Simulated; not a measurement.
The calculation used DFT PBE, scalar-relativistic, plane waves, PAW. Cutoff 420 eV, Γ-centred meshes of about 0.25 Å⁻¹ or finer for metals and 0.3 Å⁻¹ for insulators (2π included), Gaussian smearing. No spin polarisation.

These are static total energies at zero pressure.

Compare these two cells of Si₄Mo, each relaxed at this level.

A.

Space group I4/mmm (No. 139). a = 3.331 Å, b = 3.331 Å, c = 12.654 Å, α = 90.00°, β = 90.00°, γ = 90.00°
```json
{"atom": "Si", "site": "4e", "symmetry": "4mm", "x": "0.0000", "y": "0.0000", "z": "0.4017"}
{"atom": "Si", "site": "4e", "symmetry": "4mm", "x": "0.5000", "y": "0.5000", "z": "0.2901"}
{"atom": "Mo", "site": "2a", "symmetry": "4/mmm", "x": "0.0000", "y": "0.0000", "z": "0.0000"}
```

B.

Space group Fmmm (No. 69). a = 4.752 Å, b = 7.964 Å, c = 8.583 Å, α = 90.00°, β = 90.00°, γ = 90.00°
```
atom  site  symmetry       x       y       z
  Si    8d     .2/m. 0.2500  0.0000  0.2500
  Si    8h       m2m  0.5000  0.6696  0.0000
  Mo    4b       mmm  0.5000  0.0000  0.0000
```

Problem. Which would you expect to be lower, and how large is the difference?

Solution. A is lower, by 163 meV/atom. A has space group I4/mmm (No. 139), 14.0 Å³/atom and no gap on its mesh; B has space group Fmmm (No. 69), 16.2 Å³/atom and no gap. A holds Si–Si bonds in all directions (shortest 2.43 Å); B holds Si–Si chains (shortest 2.38 Å). The denser one is the lower, and pressure would at first widen the difference. Even the lower one lies +0.06 eV/atom against the reference forms of the elements (uncorrected), so neither is stable at this level. In A, Si on its first site has 2 Si at 2.43–2.49 Å, 4 Mo at 2.66 Å and 4 Si at 2.75 Å; Si on its second site has 5 Si at 2.43–2.56 Å, 1 Mo at 2.66 Å and 4 Si at 2.75 Å; Mo has 10 Si at 2.66 Å and 4 Mo at 3.33 Å. In B, Si on a site of symmetry 2/m has 2 Si at 2.38 Å, 2 Mo at 2.45 Å and 4 Si at 2.80 Å; Si on a site of symmetry m2m has 3 Mo at 2.63–2.73 Å and 7 Si at 2.70–2.80 Å; around Mo lie 4 Si at 2.45 Å and 6 Si at 2.63–2.73 Å. Both come from trial cells of a structure search.

Trial moments fell under 0.15 μB along the way in I4/mmm and Fmmm; another start might hold them. With atoms moved at random, A came back. B had no clear such test and can be a saddle point.

The shortest contacts do not decide the order: B has both the shorter Si–Si distance (2.38 Å) and the shorter Mo–Si distance (2.45 Å), yet lies 163 meV/atom higher. The difference is probably in how evenly the bonding is spread. In A every silicon has a silicon neighbour at 2.43 Å, whereas in B only the chain silicon is so bonded, and the other half of the silicon finds its nearest silicon at 2.70 Å or beyond, a weak contact.

A is a body-centred-type stacking related to tetragonal MoSi₂, with four silicon layers between molybdenum layers instead of two. That keeps favourable Mo d–Si p bonding around the metal, but forces the extra silicon into a dense packing far from its preferred tetrahedral sp³ network, which probably accounts for the positive energy against the elements. Since MoSi₂ forms exothermically, the driving force for A to separate into MoSi₂ and silicon must be larger than that value, in keeping with the absence of a tetrasilicide among the known Mo–Si phases.

Wall times, where recorded: PBE single point (2 runs, 5 atoms), 17 to 21 s each on one thread; PBE cell relaxation (2 runs, 5 atoms), 44 s to 2.5 min each on one thread; PBE phonon run, 3.8 min on 3 threads. They ran on Intel Xeon at 2.7 GHz. Launch command of the longest: `dft run input.yaml --threads 3 --pin off --max-ram 7680MiB --backend cpu --events-out ev --progress --plain --runs-dir out`. This isn't a like-for-like benchmark. The hosts were shared with other jobs. The program was a development build.
